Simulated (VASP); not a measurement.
# EuO (rocksalt prototype) (Fm-3m) in VASP: a series of runs

EuO (rocksalt prototype) is run at these levels: PBEsol+U; tasks: single point.

Everything below comes from runs of VASP 6.6.1. Logs are shortened: lines on timing, memory, paths and dates and some standing lists are left out, and cuts for length are marked.

## Step 1: The cell of the first run

The structure is cubic, space group Fm-3m (No. 225). The conventional cell has a = 5.085 Å, b = 5.085 Å, c = 5.085 Å, α = 90.00°, β = 90.00°, γ = 90.00°. Within 3.4 Å of Eu (site symmetry m-3m) lie 6 O at 2.54 Å. Within 3.4 Å of O (site symmetry m-3m) lie 6 Eu at 2.54 Å.

## Step 2: Single point, PBEsol+U, collinear spin

INCAR

```
PREC     = Accurate       # precision mode
ENCUT    = 520            # plane-wave cutoff, eV
EDIFF    = 1E-7           # SCF threshold, eV
ISMEAR   = -1             # smearing method
SIGMA    = 0.05           # smearing width, eV
LREAL    = F              # projectors in reciprocal space
LASPH    = T              # aspherical terms in the spheres
NELM     = 150            # most SCF steps
ALGO     = Normal         # electronic algorithm
ISIF     = 2              # what is computed and relaxed
LWAVE    = F              # write WAVECAR
LCHARG   = F              # write CHGCAR
ISPIN    = 2              # spin polarisation
MAGMOM   = 7.46 7.46 -7.46 -0.09 0 0 # initial moments
LORBIT   = 11             # projections on sites
LMAXMIX  = 6              # l up to which the mixer works
LDAU     = T              # DFT+U
LDAUTYPE = 2            
LDAUL    = 3 -1           # shell
LDAUU    = 12 0           # U, eV
LDAUJ    = 0 0          
LDAUPRINT= 1            
GGA      = PS             # functional
NBANDS   = 48             # bands
KPAR     = 4
```

KPOINTS

```
regular mesh
0
Gamma
  13 13 5
```

POSCAR

```
EuO
1.0
    0.0000000000      2.5427330600      2.5427330600
   -2.5427330600      0.0000000000     -2.5427330600
   -5.0854661200     -5.0854661200      5.0854661200
Eu O
3 3
Direct
    0.0000000000      0.0000000000      0.0000000000
    0.3333333330      0.6666666670      0.6666666670
    0.6666666670      0.3333333330      0.3333333330
    0.6666666670      0.3333333330      0.8333333330
    0.0000000000      0.0000000000      0.5000000000
    0.3333333330      0.6666666670      0.1666666670
```

Potentials or basis: VASP PAW PBE potentials, release 64 (Eu, O).

Run with:

```console
> cat potpaw_PBE.64/Eu/POTCAR potpaw_PBE.64/O/POTCAR > POTCAR
> mpirun -np 4 vasp_std > vasp.out
```

OUTCAR:

```text
PREC = Accurate
   ENCUT = 520
   EDIFF = 1E-7
   ISMEAR = -1
   LREAL = F
   LASPH = T
   NELM = 150
   ISIF = 2
   ISPIN = 2
   LORBIT = 11
   GGA = PS

 ion  position               nearest neighbor table
   1  0.000  0.000  0.000-   4 2.54   6 2.54   4 2.54   6 2.54   4 2.54   6 2.54
   2  0.333  0.667  0.667-   4 2.54   4 2.54   5 2.54   4 2.54   5 2.54   5 2.54
   3  0.667  0.333  0.333-   6 2.54   6 2.54   6 2.54   5 2.54   5 2.54   5 2.54
   4  0.667  0.333  0.833-   2 2.54   2 2.54   2 2.54   1 2.54   1 2.54   1 2.54
   5  0.000  0.000  0.500-   2 2.54   3 2.54   3 2.54   2 2.54   3 2.54   2 2.54
   6  0.333  0.667  0.167-   3 2.54   3 2.54   3 2.54   1 2.54   1 2.54   1 2.54

  LATTYP: Found a hexagonal cell.
 ALAT       =     3.5959675789
 C/A-ratio  =     2.4494897428

  Lattice vectors:

 A1 = (   0.0000000000,   2.5427330600,   2.5427330600)
 A2 = (  -2.5427330600,   0.0000000000,  -2.5427330600)
 A3 = (  -5.0854661200,  -5.0854661200,   5.0854661200)

Analysis of symmetry for initial positions (statically):
=====================================================================
 Subroutine PRICEL returns following result:

  LATTYP: Found a face centered cubic cell.
 ALAT       =     5.0854661149

  Lattice vectors:

 A1 = (   2.5427330575,   2.5427330575,   0.0000000000)
 A2 = (  -0.0000000076,   2.5427330524,   2.5427330600)
 A3 = (   2.5427330600,   0.0000000000,   2.5427330600)

   3 primitive cells build up your supercell.

 Routine SETGRP: Setting up the symmetry group for a
 hexagonal supercell.

 Subroutine GETGRP returns: Found 12 space group operations
 (whereof 12 operations were pure point group operations)
 out of a pool of 24 trial point group operations.

The static configuration has the point symmetry D_3d.

Analysis of symmetry for dynamics (positions and initial velocities):
=====================================================================
 Subroutine PRICEL returns following result:

  LATTYP: Found a face centered cubic cell.
 ALAT       =     5.0854661149

  Lattice vectors:

 A1 = (   2.5427330575,   2.5427330575,   0.0000000000)
 A2 = (  -0.0000000076,   2.5427330524,   2.5427330600)
 A3 = (   2.5427330600,   0.0000000000,   2.5427330600)

   3 primitive cells build up your supercell.

 Routine SETGRP: Setting up the symmetry group for a
 hexagonal supercell.

 Subroutine GETGRP returns: Found 12 space group operations
 (whereof 12 operations were pure point group operations)
 out of a pool of 24 trial point group operations.

The dynamic configuration has the point symmetry D_3d.

Analysis of structural, dynamic, and magnetic symmetry:
=====================================================================
 Subroutine PRICEL returns:
[... 141 lines left out ...]
  Thomas-Fermi vector in A             =   2.570537
   LORBIT       =     11    0 simple, 1 ext, 2 COOP (PROOUT), +10 PAW based schemes
 LDA+U is selected, type is set to LDAUTYPE =  2
   angular momentum for each species LDAUL =     3   -1
   U (eV)           for each species LDAUU =  12.0  0.0
   J (eV)           for each species LDAUJ =   0.0  0.0
   GGA     = PS    functional components
   LHFCALC =     F    Hartree Fock is set to
   AEXX    =    0.0000 exact exchange contribution
   IVDW    =     0    specifies the selected vdW correction
   LEPSILON=     F    determine dielectric tensor
   LRPA    =     F    only Hartree local field effects (RPA)
 spin polarized calculation
  energy-cutoff  :      520.00
  volume of cell :       98.64
 maximum number of plane-waves:      2685
 NGX is ok and might be reduce to    28
   NGX = 13   NGY = 13   NGZ = 33

atom =   1  type =  1  l = 3

 onsite density matrix

spin component  1
[... 103 lines left out ...]
  o =  0.0001  v =  0.0030  1.0000  0.0023  0.0038  0.0023  0.0000 -0.0030  0.0000  0.0000  0.0000  0.0000  0.0000  0.0000  0.0000      0.0000  0.0000  0.0000  0.0000  0.0000  0.0000  0.0000  0.0000  0.0000  0.0000  0.0000  0.0000  0.0000  0.0000
  o =  0.0011  v = -0.3536  0.0000  0.4564  0.0000 -0.4564 -0.5774 -0.3536  0.0000  0.0000  0.0000  0.0000  0.0000  0.0000  0.0000      0.0000  0.0000  0.0000  0.0000  0.0000  0.0000  0.0000  0.0000  0.0000  0.0000  0.0000  0.0000  0.0000  0.0000
  o =  0.0012  v = -0.2002  0.0000  0.2671 -0.0047  0.6417 -0.4784  0.4978  0.0000  0.0000  0.0000  0.0000  0.0000  0.0000  0.0000      0.0000  0.0000  0.0000  0.0000  0.0000  0.0000  0.0000  0.0000  0.0000  0.0000  0.0000  0.0000  0.0000  0.0000
  o =  0.0012  v =  0.4582 -0.0000 -0.5876  0.0034 -0.0696 -0.6616 -0.0466  0.0000  0.0000  0.0000  0.0000  0.0000  0.0000  0.0000      0.0000  0.0000  0.0000  0.0000  0.0000  0.0000  0.0000  0.0000  0.0000  0.0000  0.0000  0.0000  0.0000  0.0000
  o =  0.0039  v = -0.4564  0.0066 -0.3535 -0.5773 -0.3535  0.0000  0.4564  0.0000  0.0000  0.0000  0.0000  0.0000  0.0000  0.0000      0.0000  0.0000  0.0000  0.0000  0.0000  0.0000  0.0000  0.0000  0.0000  0.0000  0.0000  0.0000  0.0000  0.0000
  o =  0.0039  v =  0.2003 -0.0000  0.1482 -0.7979  0.3327 -0.0012 -0.4365  0.0000  0.0000  0.0000  0.0000  0.0000  0.0000  0.0000      0.0000  0.0000  0.0000  0.0000  0.0000  0.0000  0.0000  0.0000  0.0000  0.0000  0.0000  0.0000  0.0000  0.0000
  o =  0.0039  v = -0.6136  0.0000 -0.4775  0.1730  0.3733 -0.0057 -0.4755  0.0000  0.0000  0.0000  0.0000  0.0000  0.0000  0.0000      0.0000  0.0000  0.0000  0.0000  0.0000  0.0000  0.0000  0.0000  0.0000  0.0000  0.0000  0.0000  0.0000  0.0000
  o =  0.9770  v =  0.0000  0.0000  0.0000  0.0000  0.0000  0.0000  0.0000  0.0029  1.0000  0.0022  0.0036  0.0022  0.0000 -0.0029      0.0000  0.0000  0.0000  0.0000  0.0000  0.0000  0.0000  0.0000  0.0000  0.0000  0.0000  0.0000  0.0000  0.0000
  o =  0.9822  v =  0.0000  0.0000  0.0000  0.0000  0.0000  0.0000  0.0000 -0.3536  0.0000  0.4564  0.0000 -0.4564 -0.5774 -0.3536      0.0000  0.0000  0.0000  0.0000  0.0000  0.0000  0.0000  0.0000  0.0000  0.0000  0.0000  0.0000  0.0000  0.0000
  o =  0.9825  v =  0.0000  0.0000  0.0000  0.0000  0.0000  0.0000  0.0000 -0.3266 -0.0000  0.3425 -0.0055 -0.2358  0.8108 -0.2509      0.0000  0.0000  0.0000  0.0000  0.0000  0.0000  0.0000  0.0000  0.0000  0.0000  0.0000  0.0000  0.0000  0.0000
  o =  0.9825  v =  0.0000  0.0000  0.0000  0.0000  0.0000  0.0000  0.0000 -0.3797  0.0000  0.5463 -0.0592  0.6002 -0.0755  0.4335      0.0000  0.0000  0.0000  0.0000  0.0000  0.0000  0.0000  0.0000  0.0000  0.0000  0.0000  0.0000  0.0000  0.0000
  o =  0.9857  v =  0.0000  0.0000  0.0000  0.0000  0.0000  0.0000  0.0000  0.5491 -0.0000  0.4610 -0.0229 -0.4493  0.0594  0.5292      0.0000  0.0000  0.0000  0.0000  0.0000  0.0000  0.0000  0.0000  0.0000  0.0000  0.0000  0.0000  0.0000  0.0000
  o =  0.9857  v =  0.0000  0.0000  0.0000  0.0000  0.0000  0.0000  0.0000  0.3381 -0.0000  0.1958 -0.8140  0.2214 -0.0017 -0.3684      0.0000  0.0000  0.0000  0.0000  0.0000  0.0000  0.0000  0.0000  0.0000  0.0000  0.0000  0.0000  0.0000  0.0000
  o =  0.9863  v =  0.0000  0.0000  0.0000  0.0000  0.0000  0.0000  0.0000 -0.4564  0.0063 -0.3535 -0.5773 -0.3535  0.0000  0.4564      0.0000  0.0000  0.0000  0.0000  0.0000  0.0000  0.0000  0.0000  0.0000  0.0000  0.0000  0.0000  0.0000  0.0000

 number of electron      69.0000004 magnetization       6.9999993

 Free energy of the ion-electron system (eV)
  ---------------------------------------------------
  ext. energy  EPLUGINS =         0.00000000
  ---------------------------------------------------
  free energy    TOTEN  =       -63.72141972 eV

  energy without entropy =      -63.72141972  energy(sigma->0) =      -63.72141972

 E-fermi :   2.9920     XC(G=0): -11.1590

 val. band max:        2.0973475027   @ k =   0.0000   0.0000   0.0000
 cond. band min:       3.8370622656   @ k =   0.4615   0.0000   0.0000
 fundamental gap:      1.7397147629
 Fermi energy:         2.9920187801

 spin component 1

 k-point     1 :       0.0000    0.0000    0.0000
  band No.  band energies     occupation
      1     -35.5027      1.00000
      2     -35.4415      1.00000
      3     -32.3663      1.00000
      4     -16.0840      1.00000
      5     -15.6077      1.00000
      6     -14.2170      1.00000
[... 2345 lines left out ...]
     45      10.4389      0.00000
     46      11.5230      0.00000

 [... further k-points ...]

 [bands above 46 left out]

------------------------ aborting loop because EDIFF is reached ----------------------------------------

  FORCE on cell =-STRESS in cart. coord.  units (eV):
  Direction    XX          YY          ZZ          XY          YZ          ZX
  --------------------------------------------------------------------------------------
  -------------------------------------------------------------------------------------
  Total        1.5844124      1.5844124      1.5844124      0.0370025     -0.0370025     -0.0370025
  in kB       25.7350647     25.7350647     25.7350647      0.6010188     -0.6010188     -0.6010188
  external PRESSURE =      25.7350647 kB  Pullay stress =       0.0000000 kB

 VOLUME and BASIS-vectors are now :
 -----------------------------------------------------------------------------
  energy-cutoff  :      520.00
  volume of cell :       98.64
      direct lattice vectors                 reciprocal lattice vectors
     0.000000000  2.542733060  2.542733060    -0.131092539  0.262185078  0.131092539
    -2.542733060  0.000000000 -2.542733060    -0.262185078  0.131092539 -0.131092539
    -5.085466120 -5.085466120  5.085466120    -0.065546270 -0.065546270  0.065546270

 POSITION                                       TOTAL-FORCE (eV/Angst)
 -----------------------------------------------------------------------------------
      0.00000      0.00000      0.00000         0.014951      0.014951     -0.014951
     -5.08547     -2.54273      2.54273        -0.014951     -0.014951      0.014951
     -2.54273      0.00000      2.54273        -0.000000     -0.000000     -0.000000
     -5.08547     -2.54273      5.08547        -0.000000     -0.000000     -0.000000
     -2.54273     -2.54273      2.54273        -0.000024     -0.000024      0.000024
     -2.54273     -0.00000      0.00000         0.000024      0.000024     -0.000024
 -----------------------------------------------------------------------------------
    total drift:                               -0.000009     -0.000009      0.000009

  FREE ENERGIE OF THE ION-ELECTRON SYSTEM (eV)
  ---------------------------------------------------
  free  energy   TOTEN  =       -63.7214197194 eV

  energy  without entropy=      -63.7214197187  energy(sigma->0) =      -63.72141972

 total charge

# of ion       s       p       d       f       tot
--------------------------------------------------
    1        2.032   5.793   0.300   6.886  15.010
    2        2.032   5.793   0.300   6.886  15.010
    3        2.032   5.793   0.298   6.888  15.011
    4        1.551   3.404   0.000   0.000   4.955
    5        1.552   3.404   0.000   0.000   4.956
    6        1.552   3.404   0.000   0.000   4.956
--------------------------------------------------
tot         10.751  27.590   0.898  20.660  59.899

 magnetization (x)

# of ion       s       p       d       f       tot
--------------------------------------------------
    1       -0.012  -0.103   0.046   6.857   6.788
    2       -0.012  -0.103   0.046   6.857   6.788
    3        0.012   0.104  -0.041  -6.859  -6.784
    4       -0.006  -0.087   0.000   0.000  -0.093
    5       -0.000  -0.001   0.000   0.000  -0.001
    6       -0.000  -0.001   0.000   0.000  -0.001
--------------------------------------------------
tot         -0.018  -0.193   0.051   6.855   6.696
```

It took 11 min on 4 MPI ranks of Intel Xeon Platinum 8259CL at 2.50GHz (Skylake/Cascade Lake), shared host; peak memory 0.73 GiB.

Results:

* Free energy: -63.7214 eV
* Pressure: 2.6 GPa
* Band gap on the k mesh: 1.74 eV
* Net moment: 7.00 μB per cell
* Site moments: Eu +6.79, -6.78; O -0.09, -0.00 μB
* Valence electrons inside the program's atomic spheres: Eu 15.01; O 4.96

Levels at points of the mesh, in eV from the valence-band top:
Spin up:
| k point | band 36 | band 37 | band 38 | band 39 | band 40 | band 41 |
| --- | --- | --- | --- | --- | --- | --- |
| (0.00, 0.00, 0.00) | -0.02 | 0.00 | 0.00 | 2.87 | 4.68 | 4.81 |
Spin down:
```csv
k point,band 29,band 30,band 31,band 32,band 33,band 34
"(0.00, 0.00, 0.00)",-0.30,-0.26,-0.26,3.09,4.75,5.08
```

Eigenvalues of the final occupation matrices:
| site | spin | trace | eigenvalues |
| --- | --- | --- | --- |
| site 1 f | 1 | 6.88 | 0.98 0.98 0.98 0.98 0.99 0.99 0.99 |
| site 1 f | 2 | 0.02 | 0.00 0.00 0.00 0.00 0.00 0.00 0.00 |
| site 2 f | 1 | 6.88 | 0.98 0.98 0.98 0.98 0.99 0.99 0.99 |
| site 2 f | 2 | 0.02 | 0.00 0.00 0.00 0.00 0.00 0.00 0.00 |
| site 3 f | 1 | 0.02 | 0.00 0.00 0.00 0.00 0.00 0.00 0.00 |
| site 3 f | 2 | 6.88 | 0.98 0.98 0.98 0.98 0.99 0.99 0.99 |

Caveat: the PAW data sets were made with another functional, which shifts forces and pressure a little; spin-orbit coupling is left out, which moves the levels of the heavy elements.

(Continued in part 2 of 2.)
